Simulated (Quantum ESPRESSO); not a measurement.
# 2H-WS2, 2 layers, AA' stacking, stepped through the field along the normal, part 3 of 4

Wanted: a table for 2H-WS2, 2 layers, AA' stacking against the field along the normal, and what can be fitted to it.

Quantum ESPRESSO 7.5; plane-wave DFT, PBE, PseudoDojo fully relativistic norm-conserving pseudopotentials.

So far. Step 2 (Relaxing cell and ions of the reference):  The last row is no step: it is a fresh SCF in the final cell with a new plane-wave basis, +2 meV from the row before.

**5. Band structure, 0 V/Å**

Bands along a path place the edges.

The input, m0.bands.in:

```
&control
  prefix = 'm0.bands'
  outdir = './out'
  pseudo_dir = './pseudo'
  calculation = 'bands'
  tefield = .true.
  dipfield = .true.
/
&system
  ibrav = 0
  nat = 6
  ntyp = 2
  ecutwfc = 62
  ecutrho = 248
  occupations = 'smearing'
  smearing = 'fd'
  degauss = 0.002
  edir = 3
  emaxpos = 0.97
  eopreg = 0.04
  eamp = 0.0
  noncolin = .true.
  lspinorb = .true.
  nbnd = 58
/
&electrons
  conv_thr = 1e-07
  mixing_beta = 0.4
  electron_maxstep = 120
  mixing_mode = 'local-TF'
/
ATOMIC_SPECIES
  S   32.0600  S.dojo-fr-pbe-0.4-standard.upf
  W   183.8400  W.dojo-fr-pbe-0.4-standard.upf
CELL_PARAMETERS angstrom
  3.15870106900000 0.00000000000000 0.00000000000000
  -1.57935053400000 2.73551536900000 0.00000000000000
  0.00000000000000 0.00000000000000 27.15124046500000
ATOMIC_POSITIONS crystal
  S   0.333333333300 0.666666666700 0.329045400500
  W   0.000000000000 0.000000000000 0.387145221200
  S   0.333333333300 0.666666666700 0.445187150600
  S   0.000000000000 0.000000000000 0.554812849400
  W   0.333333333300 0.666666666700 0.612854778800
  S   0.000000000000 0.000000000000 0.670954599500
K_POINTS crystal_b
4
  0.0000000000 0.0000000000 0.0000000000 10
  0.5000000000 0.0000000000 0.0000000000 10
  0.3333333333 0.3333333333 0.0000000000 10
  0.0000000000 0.0000000000 0.0000000000 1
```

On the command line:

```sh
$ cp -r out/m0.scf.save out/m0.bands.save
$ cp out/m0.scf.xml out/m0.bands.xml
$ OMP_NUM_THREADS=1 mpirun -n 4 pw.x -nk 4 -in m0.bands.in > m0.bands.out
```

What it wrote:

```text
[banner, memory and clock lines left out]
Program PWSCF v.7.5 starts

          URL

     Presently no symmetry can be used with electric field

     Atomic positions and unit cell read from directory:
     ./out/m0.bands.save/

     G-vector sticks info

     bravais-lattice index     =            0
     lattice parameter (alat)  =       5.9691  a.u.
     unit-cell volume          =    1583.1934 (a.u.)^3
     number of atoms/cell      =            6
     number of atomic types    =            2
     number of electrons       =        52.00
     number of Kohn-Sham states=           58
     kinetic-energy cutoff     =      62.0000  Ry
     charge density cutoff     =     248.0000  Ry
     Exchange-correlation= PBE
                           (   1   4   3   4   0   0   0)
     Non magnetic calculation with spin-orbit

     celldm(1)=   5.969080  celldm(2)=   0.000000  celldm(3)=   0.000000
     celldm(4)=   0.000000  celldm(5)=   0.000000  celldm(6)=   0.000000

     crystal axes: (cart. coord. in units of alat)
               a(1) = (   1.000000   0.000000   0.000000 )
               a(2) = (  -0.500000   0.866025   0.000000 )
               a(3) = (   0.000000   0.000000   8.595698 )

     reciprocal axes: (cart. coord. in units 2 pi/alat)
               b(1) = (  1.000000  0.577350 -0.000000 )
               b(2) = (  0.000000  1.154701  0.000000 )
               b(3) = (  0.000000 -0.000000  0.116337 )

     PseudoPot. # 1 for S  read from file:
     ./pseudo/S.dojo-fr-pbe-0.4-standard.upf
     Pseudo is Norm-conserving + core correction, Zval =  6.0
     Generated using ONCVPSP code by D. R. Hamann
     Using radial grid of 1146 points, 10 beta functions with:
                l(1) =   0
                l(2) =   0
                l(3) =   1
                l(4) =   1
                l(5) =   1
                l(6) =   1
                l(7) =   2
                l(8) =   2
                l(9) =   2
               l(10) =   2

     PseudoPot. # 2 for W  read from file:
     ./pseudo/W.dojo-fr-pbe-0.4-standard.upf
     Pseudo is Norm-conserving + core correction, Zval = 14.0
     Generated using ONCVPSP code by D. R. Hamann
     Using radial grid of 1396 points, 14 beta functions with:
                l(1) =   0
                l(2) =   0
                l(3) =   1
                l(4) =   1
                l(5) =   1
                l(6) =   1
                l(7) =   2
                l(8) =   2
                l(9) =   2
               l(10) =   2
               l(11) =   3
               l(12) =   3
               l(13) =   3
               l(14) =   3

     atomic species   valence    mass     pseudopotential
     S                 6.00    32.06000     S ( 1.00)
     W                14.00   183.84000     W ( 1.00)

     No symmetry found

   Cartesian axes

     site n.     atom                  positions (alat units)
         1        S      tau(   1) = (   0.0000000   0.5773503   2.8283749  )
         2        W      tau(   2) = (   0.0000000   0.0000000   3.3277834  )
         3        S      tau(   3) = (   0.0000000   0.5773503   3.8266943  )
         4        S      tau(   4) = (   0.0000000   0.0000000   4.7690037  )
         5        W      tau(   5) = (   0.0000000   0.5773503   5.2679146  )
         6        S      tau(   6) = (   0.0000000   0.0000000   5.7673231  )

     number of k points=    31  Fermi-Dirac smearing, width (Ry)=  0.0020
                       cart. coord. in units 2pi/alat
        k(    1) = (   0.0000000   0.0000000   0.0000000), wk =   0.0322581
        k(    2) = (   0.0500000   0.0288675   0.0000000), wk =   0.0322581
        k(    3) = (   0.1000000   0.0577350   0.0000000), wk =   0.0322581
        k(    4) = (   0.1500000   0.0866025   0.0000000), wk =   0.0322581
        k(    5) = (   0.2000000   0.1154701   0.0000000), wk =   0.0322581
        k(    6) = (   0.2500000   0.1443376   0.0000000), wk =   0.0322581
        k(    7) = (   0.3000000   0.1732051   0.0000000), wk =   0.0322581
        k(    8) = (   0.3500000   0.2020726   0.0000000), wk =   0.0322581
        k(    9) = (   0.4000000   0.2309401   0.0000000), wk =   0.0322581
        k(   10) = (   0.4500000   0.2598076   0.0000000), wk =   0.0322581
        k(   11) = (   0.5000000   0.2886751   0.0000000), wk =   0.0322581
        k(   12) = (   0.4833333   0.3175426   0.0000000), wk =   0.0322581
        k(   13) = (   0.4666667   0.3464102   0.0000000), wk =   0.0322581
        k(   14) = (   0.4500000   0.3752777   0.0000000), wk =   0.0322581
        k(   15) = (   0.4333333   0.4041452   0.0000000), wk =   0.0322581
        k(   16) = (   0.4166667   0.4330127   0.0000000), wk =   0.0322581
        k(   17) = (   0.4000000   0.4618802   0.0000000), wk =   0.0322581
        k(   18) = (   0.3833333   0.4907477   0.0000000), wk =   0.0322581
        k(   19) = (   0.3666667   0.5196152   0.0000000), wk =   0.0322581
        k(   20) = (   0.3500000   0.5484828   0.0000000), wk =   0.0322581
        k(   21) = (   0.3333333   0.5773503   0.0000000), wk =   0.0322581
        k(   22) = (   0.3000000   0.5196152   0.0000000), wk =   0.0322581
        k(   23) = (   0.2666667   0.4618802   0.0000000), wk =   0.0322581
        k(   24) = (   0.2333333   0.4041452   0.0000000), wk =   0.0322581
        k(   25) = (   0.2000000   0.3464102   0.0000000), wk =   0.0322581
        k(   26) = (   0.1666667   0.2886751   0.0000000), wk =   0.0322581
        k(   27) = (   0.1333333   0.2309401   0.0000000), wk =   0.0322581
        k(   28) = (   0.1000000   0.1732051   0.0000000), wk =   0.0322581
        k(   29) = (   0.0666667   0.1154701   0.0000000), wk =   0.0322581
        k(   30) = (   0.0333333   0.0577350   0.0000000), wk =   0.0322581
        k(   31) = (   0.0000000   0.0000000   0.0000000), wk =   0.0322581

     Dense  grid:   104063 G-vectors     FFT dimensions: (  30,  30, 270)

     The potential is recalculated from file :
     ./out/m0.bands.save/charge-density

     Adding external electric field

     Computed dipole along edir(3) :
        Dipole                0.0001 Ry au,          0.0001 Debye
        Dipole field          0.0000 Ry au,

        Potential amp.       -0.0000 Ry
        Total length         49.2561 bohr

     Starting wfcs are   72 randomized atomic wfcs

     Band Structure Calculation
     Davidson diagonalization with overlap
     c_bands:  6 eigenvalues not converged
     c_bands:  4 eigenvalues not converged
     c_bands:  2 eigenvalues not converged

     ethr =  1.92E-10,  avg # of iterations = 98.8

     End of band structure calculation

          k = 0.0000 0.0000 0.0000 ( 13107 PWs)   bands (ev):

[...]
1.5057   1.5060   1.8857   1.8859   4.1245   4.1248   4.2514   4.2517
     5.0676   5.0676

          k = 0.3667 0.5196 0.0000 ( 12998 PWs)   bands (ev):

   -71.8330 -71.8330 -71.8327 -71.8327 -43.3136 -43.3133 -43.3045 -43.3042
   -33.7015 -33.7011 -33.6569 -33.6566 -33.5589 -33.5586 -33.5464 -33.5461
   -10.5381 -10.5378 -10.3609 -10.3607 -10.3330 -10.3329 -10.3144 -10.3139
    -3.8967  -3.8966  -3.8043  -3.8041  -3.7452  -3.7449  -3.6576  -3.6574
    -2.5770  -2.5768  -2.4236  -2.4234  -1.9537  -1.9535  -1.8787  -1.8786
    -1.4632  -1.4632  -1.2917  -1.2916  -0.5110  -0.5109  -0.3326  -0.3326
     1.6058   1.6061   2.0051   2.0054   3.9725   3.9728   4.0600   4.0603
     4.9691   4.9691

          k = 0.3500 0.5485 0.0000 ( 12982 PWs)   bands (ev):

   -71.8328 -71.8328 -71.8325 -71.8325 -43.3145 -43.3142 -43.3050 -43.3047
   -33.7012 -33.7009 -33.6522 -33.6519 -33.5665 -33.5662 -33.5507 -33.5504
   -10.5112 -10.5109 -10.3376 -10.3374 -10.3227 -10.3226 -10.2870 -10.2865
    -3.9422  -3.9420  -3.8390  -3.8389  -3.5934  -3.5931  -3.5319  -3.5317
    -2.7372  -2.7369  -2.4456  -2.4453  -2.0739  -2.0736  -1.9958  -1.9956
    -1.4167  -1.4166  -1.3032  -1.3031  -0.5219  -0.5217  -0.4045  -0.4044
     1.6859   1.6862   2.1068   2.1071   3.8588   3.8591   3.9127   3.9130
     4.9101   4.9101

          k = 0.3333 0.5774 0.0000 ( 12990 PWs)   bands (ev):

   -71.8327 -71.8327 -71.8324 -71.8324 -43.3148 -43.3145 -43.3052 -43.3049
   -33.7013 -33.7009 -33.6507 -33.6503 -33.5691 -33.5688 -33.5521 -33.5518
   -10.5008 -10.5006 -10.3270 -10.3267 -10.3219 -10.3217 -10.2761 -10.2756
    -3.9602  -3.9600  -3.8554  -3.8553  -3.5195  -3.5192  -3.4798  -3.4795
    -2.8270  -2.8267  -2.4636  -2.4633  -2.1258  -2.1256  -2.0087  -2.0085
    -1.3765  -1.3763  -1.3252  -1.3250  -0.5143  -0.5140  -0.4453  -0.4450
     1.7181   1.7184   2.1498   2.1501   3.8154   3.8158   3.8549   3.8553
     4.8916   4.8916

          k = 0.3000 0.5196 0.0000 ( 12996 PWs)   bands (ev):

   -71.8331 -71.8331 -71.8328 -71.8328 -43.3134 -43.3131 -43.3042 -43.3039
   -33.6994 -33.6991 -33.6540 -33.6537 -33.5606 -33.5603 -33.5475 -33.5471
   -10.5526 -10.5524 -10.3712 -10.3711 -10.3352 -10.3351 -10.3219 -10.3213
    -3.8819  -3.8818  -3.7803  -3.7802  -3.6993  -3.6991  -3.6296  -3.6293
    -2.5581  -2.5578  -2.3449  -2.3446  -2.0880  -2.0879  -1.9168  -1.9167
    -1.4938  -1.4937  -1.2916  -1.2915  -0.4897  -0.4896  -0.3092  -0.3091
     1.5862   1.5865   1.9768   1.9771   3.9766   3.9769   4.0629   4.0632
     4.9468   4.9468

          k = 0.2667 0.4619 0.0000 ( 12988 PWs)   bands (ev):

   -71.8342 -71.8342 -71.8339 -71.8339 -43.3087 -43.3084 -43.3006 -43.3003
   -33.6894 -33.6891 -33.6545 -33.6542 -33.5428 -33.5425 -33.5364 -33.5361
   -10.7211 -10.7208 -10.5411 -10.5409 -10.4312 -10.4312 -10.3840 -10.3839
    -3.8766  -3.8765  -3.7980  -3.7979  -3.6120  -3.6119  -3.5347  -3.5345
    -2.3063  -2.3061  -2.2738  -2.2736  -1.9320  -1.9318  -1.7043  -1.7039
    -1.4956  -1.4951  -1.3250  -1.3250  -0.2819  -0.2819  -0.0781  -0.0781
     1.3126   1.3129   1.6429   1.6432   4.1825   4.1826   4.3973   4.3974
     5.0535   5.0535

          k = 0.2333 0.4041 0.0000 ( 13001 PWs)   bands (ev):

   -71.8362 -71.8362 -71.8359 -71.8359 -43.3007 -43.3004 -43.2942 -43.2939
   -33.6675 -33.6672 -33.6437 -33.6434 -33.5232 -33.5229 -33.5227 -33.5224
   -11.0019 -11.0017 -10.8443 -10.8441 -10.5646 -10.5646 -10.4809 -10.4808
    -3.8661  -3.8660  -3.7713  -3.7712  -3.2069  -3.2069  -3.1372  -3.1371
    -2.4594  -2.4593  -2.2762  -2.2762  -1.8718  -1.8718  -1.5570  -1.5569
    -1.2334  -1.2332  -1.0356  -1.0353   0.0223   0.0223   0.1589   0.1589
     1.0817   1.0820   1.3725   1.3728   4.0149   4.0150   4.4894   4.4895
     5.1139   5.1139

          k = 0.2000 0.3464 0.0000 ( 13043 PWs)   bands (ev):

   -71.8389 -71.8389 -71.8386 -71.8386 -43.2899 -43.2896 -43.2850 -43.2847
   -33.6340 -33.6337 -33.6206 -33.6203 -33.5077 -33.5074 -33.5037 -33.5033
   -11.3651 -11.3649 -11.2256 -11.2254 -10.7251 -10.7251 -10.6065 -10.6064
    -3.7315  -3.7314  -3.5605  -3.5604  -2.7769  -2.7769  -2.6426  -2.6424
    -2.5853  -2.5852  -2.4063  -2.4063  -1.8815  -1.8815  -1.5065  -1.5065
    -0.8143  -0.8140  -0.5619  -0.5615   0.3223   0.3226   0.3651   0.3654
     0.9546   0.9549   1.2218   1.2221   3.7482   3.7483   4.2984   4.2986
     4.9533   4.9535

          k = 0.1667 0.2887 0.0000 ( 13085 PWs)   bands (ev):

   -71.8422 -71.8422 -71.8419 -71.8419 -43.2771 -43.2768 -43.2739 -43.2736
   -33.5943 -33.5940 -33.5898 -33.5894 -33.4897 -33.4894 -33.4827 -33.4824
   -11.7649 -11.7648 -11.6335 -11.6334 -10.8952 -10.8952 -10.7441 -10.7441
    -3.6760  -3.6759  -3.2989  -3.2988  -2.7711  -2.7711  -2.6602  -2.6601
    -2.1543  -2.1543  -1.9793  -1.9792  -1.6892  -1.6892  -1.3614  -1.3614
    -0.4734  -0.4731  -0.2069  -0.2066   0.4815   0.4816   0.5976   0.5977
     0.9504   0.9507   1.1761   1.1764   3.6675   3.6677   4.1736   4.1738
     4.6819   4.6821

          k = 0.1333 0.2309 0.0000 ( 13111 PWs)   bands (ev):

   -71.8457 -71.8457 -71.8453 -71.8453 -43.2637 -43.2634 -43.2619 -43.2616
   -33.5601 -33.5598 -33.5595 -33.5592 -33.4634 -33.4631 -33.4563 -33.4559
   -12.1545 -12.1544 -12.0245 -12.0244 -11.0579 -11.0579 -10.8784 -10.8784
    -3.9182  -3.9181  -3.3828  -3.3827  -2.4711  -2.4708  -2.4390  -2.4388
    -1.8346  -1.8345  -1.4409  -1.4408  -1.1695  -1.1694  -1.0039  -1.0037
    -0.3808  -0.3804  -0.1797  -0.1794   0.5370   0.5370   0.7736   0.7737
     1.1713   1.1716   1.3048   1.3051   3.8094   3.8095   4.2273   4.2274
     4.5409   4.5411

          k = 0.1000 0.1732 0.0000 ( 13135 PWs)   bands (ev):

   -71.8489 -71.8489 -71.8486 -71.8486 -43.2512 -43.2509 -43.2504 -43.2501
   -33.5397 -33.5394 -33.5385 -33.5382 -33.4265 -33.4262 -33.4223 -33.4220
   -12.4952 -12.4951 -12.3645 -12.3645 -11.1992 -11.1991 -10.9965 -10.9965
    -4.2581  -4.2581  -3.6993  -3.6993  -1.9850  -1.9847  -1.9336  -1.9333
    -1.5354  -1.5354  -1.0136  -1.0135  -0.5739  -0.5738  -0.5319  -0.5317
    -0.4473  -0.4471  -0.3795  -0.3791   0.5256   0.5256   0.8417   0.8418
     1.4377   1.4378   1.6541   1.6542   4.0881   4.0882   4.3505   4.3506
     4.5845   4.5847

          k = 0.0667 0.1155 0.0000 ( 13111 PWs)   bands (ev):

   -71.8516 -71.8516 -71.8513 -71.8513 -43.2411 -43.2408 -43.2408 -43.2405
   -33.5290 -33.5287 -33.5285 -33.5282 -33.3888 -33.3885 -33.3874 -33.3871
   -12.7582 -12.7582 -12.6271 -12.6270 -11.3079 -11.3079 -11.0883 -11.0883
    -4.5531  -4.5531  -3.9898  -3.9898  -1.4776  -1.4774  -1.4358  -1.4355
    -1.2158  -1.2158  -0.6940  -0.6937  -0.6468  -0.6466  -0.5415  -0.5414
    -0.0485  -0.0483  -0.0163  -0.0161   0.4830   0.4831   0.8011   0.8011
     1.5813   1.5814   2.0292   2.0293   4.4368   4.4369   4.5255   4.5256
     4.6653   4.6656

          k = 0.0333 0.0577 0.0000 ( 13079 PWs)   bands (ev):

   -71.8534 -71.8534 -71.8531 -71.8531 -43.2345 -43.2345 -43.2342 -43.2342
   -33.5243 -33.5242 -33.5240 -33.5239 -33.3618 -33.3616 -33.3615 -33.3613
   -12.9240 -12.9240 -12.7927 -12.7926 -11.3763 -11.3763 -11.1463 -11.1463
    -4.7474  -4.7474  -4.1833  -4.1833  -1.1146  -1.1144  -1.0987  -1.0985
    -0.9564  -0.9564  -0.7696  -0.7693  -0.7455  -0.7452  -0.1183  -0.1182
     0.2317   0.2320   0.2572   0.2573   0.4634   0.4634   0.6431   0.6431
     1.6327   1.6327   2.2674   2.2675   4.6921   4.6924   4.7371   4.7373
     4.7706   4.7708

          k = 0.0000 0.0000 0.0000 ( 13107 PWs)   bands (ev):

   -71.8540 -71.8540 -71.8537 -71.8537 -43.2323 -43.2323 -43.2320 -43.2320
   -33.5230 -33.5230 -33.5226 -33.5226 -33.3522 -33.3522 -33.3518 -33.3518
   -12.9805 -12.9805 -12.8492 -12.8492 -11.3996 -11.3996 -11.1661 -11.1661
    -4.8148  -4.8148  -4.2508  -4.2508  -1.0278  -1.0278  -1.0206  -1.0206
    -0.8671  -0.8671  -0.7472  -0.7472  -0.7115  -0.7115   0.2246   0.2246
     0.2355   0.2355   0.3412   0.3412   0.4571   0.4571   0.4883   0.4883
     1.6420   1.6420   2.3431   2.3431   4.7716   4.7716   4.7765   4.7765
     4.7913   4.8050

     XML data file, pseudopotentials, collected wavefunctions

                                        0.00s GPU  (     920 calls)
```

It took 6.5 min on 4 MPI ranks of Arm Neoverse V1, shared host; peak memory 1.1 GiB; 26 min of CPU time.

Band numbers count within the set of bands kept for display. Electronic bands along the path, in eV, zero at the highest filled level of the SCF mesh; v1 is the highest filled band, c1 the lowest empty one:

```csv
point,v4,v3,v2,v1,c1,c2,c3,c4
Γ,-0.70,-0.70,0.00,0.00,2.43,2.43,2.43,2.43
halfway,-1.33,-1.33,-1.25,-1.25,1.66,1.66,2.01,2.01
M,-1.33,-1.33,-1.28,-1.28,2.45,2.45,2.47,2.47
halfway,-1.03,-1.03,-0.67,-0.67,2.09,2.09,2.29,2.29
K,-0.63,-0.63,-0.19,-0.19,1.47,1.47,1.51,1.51
halfway,-1.39,-1.39,-1.17,-1.17,1.32,1.32,1.83,1.83
Γ,-0.70,-0.70,0.00,0.00,2.43,2.43,2.43,2.43
```

Along this path the valence top lies at Γ and the conduction bottom between K and Γ.

**6. Ground state, 0.1 V/Å**

The input, m1.scf.in:

```
&control
  prefix = 'm1.scf'
  outdir = './out'
  pseudo_dir = './pseudo'
  calculation = 'scf'
  tprnfor = .true.
  tefield = .true.
  dipfield = .true.
/
&system
  ibrav = 0
  nat = 6
  ntyp = 2
  ecutwfc = 62
  ecutrho = 248
  occupations = 'smearing'
  smearing = 'fd'
  degauss = 0.002
  edir = 3
  emaxpos = 0.97
  eopreg = 0.04
  eamp = 0.00194469
  noncolin = .true.
  lspinorb = .true.
  nbnd = 58
/
&electrons
  conv_thr = 1e-09
  mixing_beta = 0.4
  electron_maxstep = 120
  mixing_mode = 'plain'
  startingpot = 'file'
/
ATOMIC_SPECIES
  S   32.0600  S.dojo-fr-pbe-0.4-standard.upf
  W   183.8400  W.dojo-fr-pbe-0.4-standard.upf
CELL_PARAMETERS angstrom
  3.15870106900000 0.00000000000000 0.00000000000000
  -1.57935053400000 2.73551536900000 0.00000000000000
  0.00000000000000 0.00000000000000 27.15124046500000
ATOMIC_POSITIONS crystal
  S   0.333333333300 0.666666666700 0.329045400500
  W   0.000000000000 0.000000000000 0.387145221200
  S   0.333333333300 0.666666666700 0.445187150600
  S   0.000000000000 0.000000000000 0.554812849400
  W   0.333333333300 0.666666666700 0.612854778800
  S   0.000000000000 0.000000000000 0.670954599500
K_POINTS automatic
  6 6 1 0 0 0
```

On the command line:

```sh
$ cp -r out/m0.scf.save out/m1.scf.save
$ OMP_NUM_THREADS=1 mpirun -n 4 pw.x -nk 2 -in m1.scf.in > m1.scf.out
```

What it wrote:

```text
[banner, memory and clock lines left out]
Program PWSCF v.7.5 starts
[...]
number of electrons       =        52.00
     number of Kohn-Sham states=           58
     kinetic-energy cutoff     =      62.0000  Ry
     charge density cutoff     =     248.0000  Ry
[...]
number of k points=    20  Fermi-Dirac smearing, width (Ry)=  0.0020
[...]
Dense  grid:   104063 G-vectors     FFT dimensions: (  30,  30, 270)
     The initial density is read from file :
[...]
Starting wfcs are   72 randomized atomic wfcs
[...]
estimated scf accuracy    <       0.01671476 Ry
[...]
estimated scf accuracy    <       0.18986895 Ry
[...]
estimated scf accuracy    <       0.00030372 Ry
[...]
estimated scf accuracy    <       0.00013095 Ry
[...]
estimated scf accuracy    <       0.00005756 Ry
[...]
estimated scf accuracy    <       0.00002537 Ry
[...]
estimated scf accuracy    <       0.00000074 Ry
[...]
estimated scf accuracy    <       0.00000140 Ry
[...]
estimated scf accuracy    <       0.00000011 Ry
[...]
estimated scf accuracy    <       0.00000016 Ry
[...]
estimated scf accuracy    <       0.00000003 Ry
[...]
estimated scf accuracy    <       0.00000001 Ry
[...]
estimated scf accuracy    <          9.0E-09 Ry
[...]
Computed dipole along edir(3) :
        Dipole                0.0930 Ry au,          0.2364 Debye
        Dipole field          0.0007 Ry au,
        E field amplitude [Ha a.u.]:  1.9447E-03
        Potential amp.        0.1189 Ry
        Total length         49.2561 bohr
[...]
the Fermi energy is     2.9749 ev
!    total energy              =    -392.64277723 Ry
     estimated scf accuracy    <          9.4E-10 Ry
     smearing contrib. (-TS)   =      -0.00000000 Ry
     internal energy E=F+TS    =    -392.64277723 Ry
[...]
one-electron contribution =   -3325.43779671 Ry
     hartree contribution      =    1666.41726938 Ry
     xc contribution           =     -92.04781298 Ry
     ewald contribution        =    1358.42585616 Ry
     electric field correction =      -0.00029307 Ry
     convergence has been achieved in  14 iterations
[...]
Total force =     0.007291     Total SCF correction =     0.000200
[...]
```

It took 5.9 min on 4 MPI ranks; peak memory 1.3 GiB; 24 min of CPU time.

Numbers from this step:

| Quantity | Value |
| --- | --- |
| free energy | -5342.1771 eV |
| Fermi energy | 2.975 eV |
| dipole along the normal | 0.04922 e·Å |
| valence top, on the run's zero | 2.363 eV |
| conduction bottom, on the run's zero | 3.657 eV |
| gap by band count | 1.295 eV |

(Continued in part 4 of 4.)

[Logs are printed without paths, hosts, clocks, repeated set-up lines and the standing remarks that a program may print on its own settings, such as how far it seeks lower states.]

[Hosts, paths, dates, database ids (printed as entryN), source tags and the programs' standing remarks are cut or masked in the printed files.]

[Maps of the electrostatic potential energy from the unnamed code leave out the sawtooth potential of an applied field or a dipole correction, so their vacuum need not be flat; planar profiles and work functions include it.]
